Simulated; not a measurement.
The calculation used DFT PBE, scalar-relativistic, plane waves, PAW. All cells share a 420 eV cutoff and Γ-centred k meshes spaced at most about 0.3 Å⁻¹ (about 0.25 or finer for metals, 2π included). No spin polarisation.

All energies are static (0 K, no zero-point motion).

Two forms of Ga3Te2O were relaxed alike.

A.

```
Ga Te O
1.0
     3.23072    0.00000    0.00000
     0.00000    3.23072    0.00000
     0.00000    0.00000   11.20077
Ga Te O
3 2 1
Cartesian
  0.0000 0.0000 7.4607
  0.0000 0.0000 3.7400
  1.6154 1.6154 5.6004
  1.6154 1.6154 9.6379
  1.6154 1.6154 1.5629
  0.0000 0.0000 0.0000
```

B.

```
Ga Te O
1.0
     4.18357    0.00000    0.00000
    -2.09178    3.62307    0.00000
     0.00000    0.00000    8.22131
Ga Te O
3 2 1
Direct
  0.66667 0.33333 0.50000
  0.00000 0.00000 0.00000
  0.00000 0.00000 0.50000
  0.33333 0.66667 0.24401
  0.33333 0.66667 0.75599
  0.66667 0.33333 0.00000
```

Task: Which is lower in energy, and by how much?

Result: B is lower, by 67 meV/atom. A has space group P4/mmm (No. 123), 19.5 Å³/atom and no gap on its mesh; B has space group P-6m2 (No. 187), 20.8 Å³/atom and no gap. Counting O or Te atoms around Ga (for each partner element, those within 1.25 times its shortest distance or 1.15 times the sum of covalent radii, where it is the nearest in units of that sum or under 1.3; the shortest distance is added where it exceeds 1.18 times the sum of covalent radii; a slash parts the counts of unlike sites), A has Ga 2 from 4.0 Å/4 from 3.2 Å and B has Ga 6 from 3.2 Å/9 from 2.4 Å. The lower one is the more open, so pressure narrows the difference. Even the lower one lies +0.12 eV/atom against the reference forms of the elements (uncorrected), a margin that errors in the energy of the gaseous reference can exceed. In A, Ga on a site of symmetry 4mm has 4 Ga at 2.95 Å, 4 Te at 3.16 Å, 4 Ga at 3.23 Å, 1 Ga at 3.72 Å and 1 O at 3.74 Å; Te has 4 O at 2.77 Å, 5 Te at 3.13–3.23 Å and 4 Ga at 3.16 Å; O has 8 Te at 2.77 Å, 4 O at 3.23 Å and 2 Ga at 3.74 Å; 1 more site not described. In B, Ga on its first site has 3 Ga at 2.42 Å and 6 Te at 3.20 Å; around Te lie 3 O at 3.14 Å and 9 Ga at 3.14–3.20 Å; O has 3 Ga at 2.42 Å and 6 Te at 3.14 Å; 2 more sites not described. Both come from invented guesses. The lowest form computed isn't among them: it has space group R-3m (No. 166), 21.7 Å³/atom and lies 189 meV/atom below the best shown.

These runs have no spin–orbit coupling, which can matter for Te. In P4/mmm, P-6m2 an odd number of electrons in the primitive cell allows no gap without spin; a larger cell or a magnetic state could open one. Cells relaxed within their symmetry can be saddle points. Some types were kept out of the candidates beforehand, so the set may lack a known form.
